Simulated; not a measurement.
# ThSi2 (AlB2 type): exact exchange against the cheap answer (a further series), part 3 of 3

How far do hybrid functionals move ThSi2 (AlB2 type) from its cheap description, and at what price?

DFT at several levels, plane waves, PAW. The steps go on from the part before.

**4. HSE06 form (fraction 0.2)**

Contents of input.yaml:

```yaml
crystal:
  lattice:
    - [4.1242634394, 0.0, 0.0]
    - [-2.0621317197, 3.5717169104, 0.0]
    - [0.0, 0.0, 4.14951726]
  atoms:
    - { symbol: Th, position: [0.0, 0.0, 0.0] }
    - { symbol: Si, position: [0.3333333333, 0.6666666667, 0.5] }
    - { symbol: Si, position: [0.6666666667, 0.3333333333, 0.5] }
basis:
  ecutwfc: 420
  ecutrho_ratio: 4
kpoints:
  mp_grid: { grid: [6, 6, 4] }
hamiltonian:
  xc: { preset: hse06, exx: { coeff: 0.2, omega: 0.20787 } }
scf:
  occupations: { method: gaussian, width: 0.05 }
  n_extra_bands: 10
output:
  forces: true
  stress: true
  eigenvalues: true
  populations: true
  hubbard: { sites: [{ species: Th, l: f }] }
  dos: { projected: true, de: 0.02 }
```

On the command line:

```console
$ dft run input.yaml --threads 4 --pin off --max-ram 6144MiB --backend cpu --events-out ev --progress --plain --runs-dir out
```

Output:

```text
Warning: output.stress: scf.convergence.dr2_threshold = 1e-7 eV (the SCF's general default) is looser than the 3e-10 eV advised for a printed stress (1e-10 eV for each atom of the cell: 3). What an SCF threshold leaves in a stress goes as its square root, and in the free energy as the threshold itself, and one threshold admits the most on a small cell: of the crystals measured, under no hybrid functional and no lock of the moments, on runs that ended without the residual-converged pass, on stresses that held no estimate of that error, the worst erred by over 100 MPa in a component at 1e-7 eV an atom and by under 5 at 1e-10. Set scf.convergence.dr2_threshold to 3e-10 eV or tighter. The threshold is an SCF's pass mark: one that does not reach it within its budget of iterations ends unconverged, or closes short of it on a stop that the run arms, and scf.convergence.dr2_threshold's page says what that costs each kind of run
Warning: output.stress: scf.exx.energy_threshold = 1e-6 eV is looser than the 3e-8 eV advised for a stress under a hybrid functional (1e-8 eV for each atom of the cell: 3). Every SCF of the exchange loop can meet its threshold on dr2 while the loop round them stops early: no threshold on dr2 bounds what that leaves in the stress. Set scf.exx.energy_threshold to 3e-8 eV or tighter. The threshold is the loop's pass mark: a loop that does not reach it within its budget of cycles ends unconverged, and scf.exx.energy_threshold's page has the law
Warning: RAYON_NUM_THREADS=4 ignored (pool sized by the plan → 4); use --threads N
Th: projections on atomic orbitals take those of the free atom [Xe 4f14 5d10] 5f0 6s2 6p6 6d2 7s2, of charge +0.00 (hamiltonian.pseudopotentials.projection_atoms); the dataset's partial waves leave at most 9.8e-5 of an orbital's norm unspanned inside its sphere
scf.n_extra_bands = 10 over 10 filled bands (N_el = 20.0): the run solves 20 bands
Engine: dft, x86_64-unknown-linux-gnu
Pseudopotentials: kind: paw
Pseudopotential: Th, paw, valence charge 12, recommended cutoff 420 eV (normal), Th.paw
Pseudopotential: Si, paw, valence charge 4, recommended cutoff 420 eV (normal), Si.paw
Functional definition: unnamed
  parameter a_1 = 0.2
  parameter omega_1 = 0.20787/angstrom
  exchange = pbe_x + (-a_1)*pbe_x_sr(omega_1) + a_1*exact_x_sr(omega_1)
  correlation = pbe_c
Crystal: 3 atoms, lattice volume = 61.125 Å³
Basis set: ecut = 420 eV, 1177 PW (Γ), exchange–correlation on 60×60×60 points (8 copies of the dense FFT grid, shifted against one another)
Bands: 20, of which v1, the nominal top of the filled ones, is band 10 counted from 1 (9 counted from 0)
Symmetry: 24 space group operations
Space group: P6/mmm (ITA 191), of the structure as read, at distance tolerance 3.9e-5 Å
k-points: 21 of 144
Non-local potential: Th, projectors of the file, l = 0: 3, l = 1: 2, l = 2: 2, l = 3: 3
Non-local potential: Si, projectors of the file, l = 0: 2, l = 1: 2, l = 2: 2
PAW form: soft (Blöchl's): semilocal exchange-correlation on the pseudo side does not see the compensation charge
PAW frozen core: Th, regenerated for the run's functional, and the local potential with it (the file was generated under x = pbe(κ = 0.804, μ = 0.2195149727645171), c = pbe(β = 0.06672455060314922))
PAW frozen core: Si, regenerated for the run's functional, and the local potential with it (the file was generated under x = pbe(κ = 0.804, μ = 0.2195149727645171), c = pbe(β = 0.06672455060314922))
PAW one-centre angular grid: Th, 590 points (default); XC on 64 Gauss nodes
PAW one-centre angular grid: Si, 110 points (default); XC on 64 Gauss nodes
Initial density: superposition of atomic densities (neutral atoms: chi_scale 0, normalization atom), corrected by the library's trained network
Initial wavefunctions: pseudopotential atomic-orbital guess
Functional: x = pbe(κ = 0.804, μ = 0.2195149727645171), c = pbe(β = 0.06672455060314922), warm-up for x = pbe(κ = 0.804, μ = 0.2195149727645171) + 0.2 (exact − pbe) at short range (hse, ω = 0.20787 Å⁻¹), c = pbe(β = 0.06672455060314922)
SCF iter   1: F=—  HF=-14507.124539 eV  |F-HF|=—  |Δ(HF+E_count)|=         —  Δρ=4.11e-3  dr2=1.70e-2  ethr=1.77e-3  ⟨swp⟩=6.4  Hψ=2052  notcnv=0
preconditioner: auto → none  [insulator: Δε(μ)=0.106 eV  Ē_g=11.377 eV  σ=0.050 eV  W_gap=0.51  n_scr=8 (ndim 8)  ℏωp=20.2 eV  f_vac=0.000  D(μ)=1.07/eV (n_scr^D=8)]
iter 2 solved again at ethr=5.14e-6 eV; its pass at ethr=8.49e-5 eV (dr2=1.03e-3 eV) is discarded
SCF iter   2: F=—  HF=-14507.120736 eV  |F-HF|=—  |Δ(HF+E_count)|=   3.80e-3  Δρ=1.68e-3  dr2=1.03e-3  ethr=5.14e-6  ⟨swp⟩=3.0  Hψ=1908  notcnv=0  defer=5
SCF iter   3: F=—  HF=-14507.120695 eV  |F-HF|=—  |Δ(HF+E_count)|=   4.02e-5  Δρ=5.23e-4  dr2=7.64e-5  ethr=5.14e-6  ⟨swp⟩=2.4  Hψ=648  notcnv=0  defer=4
SCF iter   4: F=—  HF=-14507.120739 eV  |F-HF|=—  |Δ(HF+E_count)|=   4.31e-5  Δρ=9.79e-5  dr2=3.45e-6  ethr=3.82e-7  ⟨swp⟩=4.3  Hψ=917  notcnv=0  defer=4
SCF iter   5: F=—  HF=-14507.120740 eV  |F-HF|=—  |Δ(HF+E_count)|=   9.95e-7  Δρ=2.01e-5  dr2=2.61e-7  ethr=1.73e-8  ⟨swp⟩=4.0  Hψ=848  notcnv=0  defer=2
SCF iter   6: F=—  HF=-14507.120740 eV  |F-HF|=—  |Δ(HF+E_count)|=   6.07e-8  Δρ=4.00e-6  dr2=9.69e-9  ethr=1.31e-9  ⟨swp⟩=3.7  Hψ=765  notcnv=0  defer=2
SCF iter   7: F=-14507.120740 eV  HF=-14507.120740 eV  |F-HF|=6.18e-11  |Δ(HF+E_count)|=   1.31e-9  Δρ=8.40e-7  dr2=1.69e-10  ethr=4.84e-11  ⟨swp⟩=4.5  Hψ=1018  notcnv=0  defer=2
SCF 1 converged in 7 iterations: F = -14507.120740 eV  dr2 = 1.69e-10
Initial density: handed on by an earlier stage of this run
Initial wavefunctions: those handed on with the density
Functional: x = pbe(κ = 0.804, μ = 0.2195149727645171) + 0.2 (exact − pbe) at short range (hse, ω = 0.20787 Å⁻¹), c = pbe(β = 0.06672455060314922)
Exchange kernel: α = 0.2000, screened, ω = 0.2079 Å⁻¹, Wigner–Seitz truncation, v(0) = 1043.7685 eV·Å³, q-mesh 6×6×4, nearest image of the exchange supercell L = 16.60 Å, pair-density grid 18×18×18, without the augmentation charges, whose exchange is taken in its separable form by FFT convolution over the k-point mesh (sized by the pseudopotential files, 24×24×30 at the most), smooth part of the exact exchange by density-matrix convolution
Frozen-core exchange: fock
iter 1 solved again at ethr=2.21e-4 eV; its pass at ethr=1.00e-1 eV (dr2=4.42e-2 eV) is discarded
SCF iter   1: F=—  HF=-14509.770421 eV  |F-HF|=—  |Δ(HF+E_count)|=         —  Δρ=7.21e-3  dr2=6.74e-2  ethr=2.21e-4  ⟨swp⟩=5.8  Hψ=2345  notcnv=0
eigensolver tolerance schedule calibrated: the retry pair's looser diagonalisation under-reported the residual by θ = 0.28 (0.10/decade); ethr = c·dr2/N_el runs at the constant in force after the calibration composes with the one it found (an armed cap, an earlier calibration), c = 9.1e-2
preconditioner: auto → none  [insulator: Δε(μ)=0.141 eV  Ē_g=12.978 eV  σ=0.050 eV  W_gap=0.50  n_scr=8 (ndim 8)  ℏωp=20.2 eV  f_vac=0.000  D(μ)=0.95/eV (n_scr^D=2)]
SCF iter   2: F=—  HF=-14509.749028 eV  |F-HF|=—  |Δ(HF+E_count)|=   2.14e-2  Δρ=2.46e-3  dr2=8.77e-3  ethr=2.21e-4  ⟨swp⟩=4.4  Hψ=1451  notcnv=0
SCF iter   3: F=—  HF=-14509.750132 eV  |F-HF|=—  |Δ(HF+E_count)|=   1.10e-3  Δρ=1.26e-3  dr2=8.87e-4  ethr=3.88e-5  ⟨swp⟩=4.7  Hψ=1224  notcnv=0
SCF iter   4: F=—  HF=-14509.749822 eV  |F-HF|=—  |Δ(HF+E_count)|=   3.10e-4  Δρ=5.39e-4  dr2=1.48e-4  ethr=3.84e-6  ⟨swp⟩=2.6  Hψ=756  notcnv=0
SCF iter   5: F=—  HF=-14509.749809 eV  |F-HF|=—  |Δ(HF+E_count)|=   1.39e-5  Δρ=1.25e-4  dr2=4.51e-5  ethr=4.76e-7  ⟨swp⟩=3.7  Hψ=842  notcnv=0
SCF iter   6: F=—  HF=-14509.750161 eV  |F-HF|=—  |Δ(HF+E_count)|=   3.52e-4  Δρ=2.05e-4  dr2=8.64e-5  ethr=1.96e-8  ⟨swp⟩=5.2  Hψ=1470  notcnv=0
SCF iter   7: F=-14509.750133 eV  HF=-14509.750134 eV  |F-HF|=6.40e-7  |Δ(HF+E_count)|=   2.71e-5  Δρ=3.30e-5  dr2=1.71e-6  ethr=1.96e-8  ⟨swp⟩=5.1  Hψ=1009  notcnv=0
SCF 2 stopped early in 7 iterations: F = -14509.750133 eV  dr2 = 1.71e-6
hybrid outer 1: dexx = +4.333e-3 eV, tail = 6.66e-6 eV
Exchange kernel: α = 0.2000, screened, ω = 0.2079 Å⁻¹, Wigner–Seitz truncation, v(0) = 1043.7685 eV·Å³, q-mesh 6×6×4, nearest image of the exchange supercell L = 16.60 Å, pair-density grid 18×18×18, without the augmentation charges, whose exchange is taken in its separable form by FFT convolution over the k-point mesh (sized by the pseudopotential files, 24×24×30 at the most), smooth part of the exact exchange by density-matrix convolution
Frozen-core exchange: fock
SCF iter   1: F=—  HF=-14509.750148 eV  |F-HF|=—  |Δ(HF+E_count)|=         —  Δρ=1.47e-5  dr2=1.12e-7  ethr=1.66e-7  ⟨swp⟩=6.4  Hψ=1306  notcnv=0
preconditioner: auto → none  [insulator: Δε(μ)=0.135 eV  Ē_g=12.845 eV  σ=0.050 eV  W_gap=0.50  n_scr=8 (ndim 8)  ℏωp=20.2 eV  f_vac=0.000  D(μ)=0.95/eV (n_scr^D=2)]
SCF iter   2: F=—  HF=-14509.750148 eV  |F-HF|=—  |Δ(HF+E_count)|=   7.18e-8  Δρ=7.87e-6  dr2=2.55e-8  ethr=4.01e-10  ⟨swp⟩=4.2  Hψ=1016  notcnv=0
SCF iter   3: F=-14509.750148 eV  HF=-14509.750148 eV  |F-HF|=1.55e-9  |Δ(HF+E_count)|=   8.18e-8  Δρ=1.52e-6  dr2=2.44e-9  ethr=8.85e-11  ⟨swp⟩=5.4  Hψ=1171  notcnv=0  defer=5
SCF 3 converged in 3 iterations: F = -14509.750148 eV  dr2 = 2.44e-9
  Residual-converged pass: ⟨swp⟩=3.1  Hψ=813  notcnv=0  max |occ|·‖R‖ = 2.3e-6 eV (tolerance 2.4e-6 eV)  dr2=2.41e-9  dr2_onsite=9.12e-11  max |Δocc| = 2.8e-13
hybrid outer 2: dexx = +1.084e-7 eV, tail = 5.51e-9 eV, Δε = 2.26e-3 eV (about 8.40e-5 eV left of the loop's levels)
hybrid SCF converged: 2 outer / 10 inner (+7 warm-up), last move |dexx| = 1.08e-7 eV, tail = 5.51e-9 eV
Stability not checked: this state was not tested for a lower state beside it, because the functional holds exact exchange (a hybrid, or Hartree-Fock), whose exchange loop this test does not read (fock_operator; see scf.lower_state_search)
Free energy (F): -14509.750148 eV
Frozen-core exchange: fock
Harris-Foulkes:  -14509.750148 eV  (|F-HF|=1.55e-9)
Internal energy: -14509.748962 eV  (E = F + TS)
E sigma→0 (E₀):  -14509.749555 eV
Entropy (-TS):   -0.001187 eV (-0.396 meV/atom)
Fermi energy:    13.255659 eV
--- Per-component energies (eV) ---
  E_band       = 8.467936
  E_kinetic    = 309.082177
  E_local      = -350.963469  (includes V_loc(G=0)·N_el)
  E_nonlocal   = 206.070802
  E_hartree    = 92.921491
  E_xc         = -420.279085
  E_vxc        = -232.191562  (∫ρ·V_xc dr)
  E_exx        = -26.964445  (= α·E_x^exact, valence–valence)
  E_paw        = -13129.859896  (= ΣΔE_a)
  E_vpaw       = -55.443605  (= ΣTr[D̂ρ^β])
  E_aug_tail   = 0.000012  (compensation charges beyond the density's cutoff)
  E_ewald      = -1189.463150
  E_core_change = -0.293398  (= ΣΔE_core)
  E_smearing   = -0.001187  (= −TS)
  E_closure    = -0.000000  (closes the sum)
  Σ components = -14509.750148   (vs F -14509.750148, Δ=0.00e0)
--- Forces (eV/Å), atoms counted from 1 ---
  atom   1  Th    -0.00000000    -0.00000000     0.00000000
  atom   2  Si     0.00000000     0.00000000     0.00000000
  atom   3  Si     0.00000000    -0.00000000     0.00000000
  max |Σ_I F_I| component: 3.33e-16 eV/Å
--- Stress (GPa, compression-positive) ---
       -1.115609       0.000000       0.000000
        0.000000      -1.115609      -0.000000
        0.000000      -0.000000      -1.230656
  P = ⅓ Tr σ = -1.1540 GPa (-11.540 kbar)
--- Band table (eV; the first three rows and the last of 21) ---
  k-point 0: bands = ["-28.5081", "-5.5325", "-5.3394", "-5.3394", "0.2165", "9.3540", "9.3540", "10.8465", "10.8943", "11.1826", "13.8301", "13.8301", "15.7503", "15.7503", "16.3293", "16.3293", "17.2544", "17.3611", "17.4646", "17.4646"]
  k-point 1: bands = ["-28.5000", "-5.9671", "-5.3068", "-5.3068", "1.1573", "8.2811", "9.6664", "9.6664", "11.6888", "12.5362", "12.5362", "13.0999", "14.5826", "14.5826", "15.5218", "16.8264", "16.8264", "17.2594", "17.5139", "17.5187"]
  k-point 2: bands = ["-28.4918", "-6.3316", "-5.2736", "-5.2736", "2.2822", "6.6252", "10.0883", "10.0883", "11.7362", "11.7362", "12.8165", "13.5414", "13.5414", "13.6660", "15.3353", "16.7194", "16.9483", "16.9483", "17.2645", "17.5303"]
  k-point 20: bands = ["-28.4562", "-5.9025", "-5.7744", "-5.7744", "3.2717", "3.2717", "8.8105", "10.4755", "10.4755", "14.4461", "14.9985", "14.9985", "15.9779", "16.5306", "16.5306", "16.8991", "17.4619", "18.0923", "18.0923", "18.7091"]
--- Löwdin populations: 3 sites ---
  site symbol       q [e]
     0     Th     11.8540
     1     Si      3.9865
     2     Si      3.9865
  spilling = 0.008656 (of n_electrons = 20.000000)
--- Occupation matrices: 1 shell (Löwdin-built; ε = 2.00e-2, provisional) ---
  Th0 f_5F: site group D6h (6/mmm)
  Th0 f_5F -      Tr n = 0.2779  λ = 0.012 0.026 0.026 0.044 0.047 0.061 0.061  [7× z3 0.14 E1u(0.29)]
  Tr n, λ and their labels are of the run-group-symmetrised matrices; stabiliser: 48 of 48 elements of G0×{1,Θ} (closed), max defect 2.3e-16 at τ = 4.2e-3
```

Wall time 19 s (4 threads of AMD EPYC 9R14 (Zen 4), shared host); peak memory 1.5 GiB.

In short: volume 20.375 Å³/atom, pressure -1.15 GPa, metallic.

States per cell in windows of 1 eV (zero at the Fermi level), total and by projection:

```
from  to  total  Th 5f  Si 3p  Th 6d
  -7  -6   0.35   0.01   0.17   0.05
  -6  -5   0.79   0.02   0.52   0.11
  -5  -4   1.54   0.04   1.12   0.22
  -4  -3   1.59   0.04   1.01   0.40
  -3  -2   1.72   0.05   0.80   0.75
  -2  -1   0.69   0.05   0.19   0.35
  -1   0   1.73   0.30   0.59   0.50
   0   1   1.44   0.36   0.37   0.45
   1   2   2.20   0.85   0.31   0.67
   2   3   3.24   2.07   0.25   0.50
```

Below -7 eV the file holds 1.5 more states, down to its end at -10 eV.

**5. The sweep**

The summary covers parts 1 to 3.

| level | exact exchange | gap on the mesh (eV) | change of gap (eV) | pressure (GPa) | wall time | CPU time |
| --- | --- | --- | --- | --- | --- | --- |
| PBE (earlier series) | 0.00 | metal | 0 | 0.0 | 3 s | 5.7 s |
| HSE06 form (fraction 0.35) | 0.35 | metal | 0 | -1.9 | 21 s | 69 s |
| PBE0 form (fraction 0.2) | 0.20 | metal | 0 | -1.3 | 20 s | 70 s |
| HSE06 form (fraction 0.2) | 0.20 | metal | 0 | -1.2 | 19 s | 63 s |

Changes count from PBE. Times are on 4 threads of AMD EPYC 9R14 (Zen 4), shared host; the hybrid runs also made densities of states.

Every hybrid shown leaves the cell metallic on this mesh. The pressure spans -1.9 to 0.0 GPa, negative where a level wants a smaller cell on this coarse mesh, whose own error is in all of them. «metal» means no gap on the mesh; bands that overlap can still move apart without opening one. The median run with exact exchange took 12 times the CPU time of the cheap one. Gaps are over this coarse mesh alone, and total energies of different levels can't be compared. Spin–orbit coupling is left out, though the cell holds Th; in elements this heavy it can shift levels and gaps by tenths of an eV. The program warned that the SCF threshold is loose for the stress of this hybrid run. For a metal under a hybrid functional this mesh is coarse.
